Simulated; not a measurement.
The guess for Ta₄NiO₁₁ was made by a generator: species swapped into a database cell of V4OF11 (P1, No. 1), with Ta on the V sites, Ni on the O sites and O on the F sites. The dimensions are guesses.

```cif
data_structure
_symmetry_space_group_name_H-M 'P1'
_symmetry_Int_Tables_number 1
_cell_length_a 4.9123
_cell_length_b 5.2041
_cell_length_c 7.0618
_cell_angle_alpha 94.521
_cell_angle_beta 90.133
_cell_angle_gamma 90.025
_cell_volume 179.97
loop_
_atom_site_label
_atom_site_type_symbol
_atom_site_symmetry_multiplicity
_atom_site_Wyckoff_symbol
_atom_site_fract_x
_atom_site_fract_y
_atom_site_fract_z
_atom_site_occupancy
Ta1 Ta 1 a 0.49013 0.49897 0.48333 1
Ta2 Ta 1 a 0.49560 0.49976 0.00937 1
Ta3 Ta 1 a 0.99885 0.99884 0.50131 1
Ta4 Ta 1 a 0.00118 0.00013 0.99942 1
Ni1 Ni 1 a 0.40924 0.50366 0.25120 1
O1 O 1 a 0.12432 0.00153 0.25007 1
O2 O 1 a 0.18422 0.31297 0.55937 1
O3 O 1 a 0.18818 0.68190 0.94295 1
O4 O 1 a 0.31105 0.18179 0.93854 1
O5 O 1 a 0.31123 0.80946 0.56228 1
O6 O 1 a 0.60018 0.50131 0.74829 1
O7 O 1 a 0.68523 0.18692 0.44328 1
O8 O 1 a 0.69182 0.81923 0.05970 1
O9 O 1 a 0.81581 0.31948 0.05302 1
O10 O 1 a 0.81738 0.68418 0.44650 1
O11 O 1 a 0.87558 0.99984 0.75138 1
```

All numbers below come from an electronic-structure code, DFT PBE, scalar-relativistic, plane waves, PAW. Cutoff 420 eV, Gaussian smearing, Γ-centred meshes. Cell and atoms relax first on a coarse mesh, the cell is then made exact in the group found at 0.06 to 0.08 Å, and last on a converged mesh; the steps can't lower the symmetry of their start. Collinear spin, starting moments Ni 2.0 μB.

A guess keeps its type if space group and coordination stay and the shape of the cell changes little (axis ratios within about 15 %, angles within 6°); the volume may change.

Question: Does this structure survive the relaxation?

Answer: It doesn't keep its type. The symmetry stays P1 (No. 1). The volume per atom grows by 23.9 %, from 11.2 to 13.9 Å³. The shortest distance goes from 1.69 Å (Ta–Ni) to 1.84 Å (Ta–O). Counting neighbours within 15 % of an atom's shortest distance, the start has Ni 2, O 2, Ta 5/6 and the end Ni 6, O 2/3, Ta 5/6. In detail, at the end Ta on its first site has 5 O at 1.84–1.99 Å and 1 Ni at 3.09 Å; Ni has 6 O at 2.00–2.20 Å, 1 Ta at 2.91 Å, 1 O at 3.02 Å and 2 Ta at 3.09–3.11 Å; O on its first site is surrounded by 1 Ta at 1.90 Å, 1 Ni at 2.00 Å and 1 Ta at 2.16 Å; 13 more sites not described.

```cif
data_structure
_symmetry_space_group_name_H-M 'P1'
_symmetry_Int_Tables_number 1
_cell_length_a 5.2929
_cell_length_b 5.3359
_cell_length_c 7.9108
_cell_angle_alpha 90.301
_cell_angle_beta 93.724
_cell_angle_gamma 90.455
_cell_volume 222.94
loop_
_atom_site_label
_atom_site_type_symbol
_atom_site_symmetry_multiplicity
_atom_site_Wyckoff_symbol
_atom_site_fract_x
_atom_site_fract_y
_atom_site_fract_z
_atom_site_occupancy
Ta1 Ta 1 a 0.52261 0.46364 0.51843 1
Ta2 Ta 1 a 0.55532 0.53163 0.98083 1
Ta3 Ta 1 a 0.02338 0.98832 0.50961 1
Ta4 Ta 1 a 0.04916 0.02484 0.01689 1
Ni1 Ni 1 a 0.06539 0.57998 0.26898 1
O1 O 1 a 0.96711 0.93834 0.23892 1
O2 O 1 a 0.21005 0.28324 0.42990 1
O3 O 1 a 0.27287 0.71995 0.06145 1
O4 O 1 a 0.33888 0.23820 0.03682 1
O5 O 1 a 0.30665 0.75341 0.45874 1
O6 O 1 a 0.50103 0.44858 0.74991 1
O7 O 1 a 0.70564 0.16332 0.48732 1
O8 O 1 a 0.73302 0.83358 0.94060 1
O9 O 1 a 0.85284 0.36497 0.07896 1
O10 O 1 a 0.81889 0.65561 0.47584 1
O11 O 1 a 0.07718 0.01239 0.74680 1
```

Formation energies are uncorrected and refer to the elements' standard structures at the same level (O₂ as a molecule).

Question: At what energy does it end?

Answer: −2.438 eV/atom. A negative formation energy is needed for stability but isn't enough: competing phases decide.

The last run used collinear spin, a 6×6×4 mesh (in the run's order of axes) for its 16-atom cell and Gaussian smearing of 0.02 eV. Spin–orbit coupling, which can matter for Ta, is left out. No Hubbard U is applied to the 3d shell of Ni. Another magnetic order may lie lower.

In counts of neighbours, a slash parts the counts of unlike sites.

Of two of the runs behind this (PBE cell relaxation; inputs of 16 atoms), the shorter took 93 s of wall time and the longer 23 min, on 1 to 16 threads of Intel Xeon Platinum 8259CL (Skylake/Cascade Lake). Launch command of the longer: `dft run input.yaml --threads 1 --pin off --max-ram 2816MiB --backend cpu --events-out ev --progress --plain --runs-dir out`. The hosts were shared, and the program was a development build.
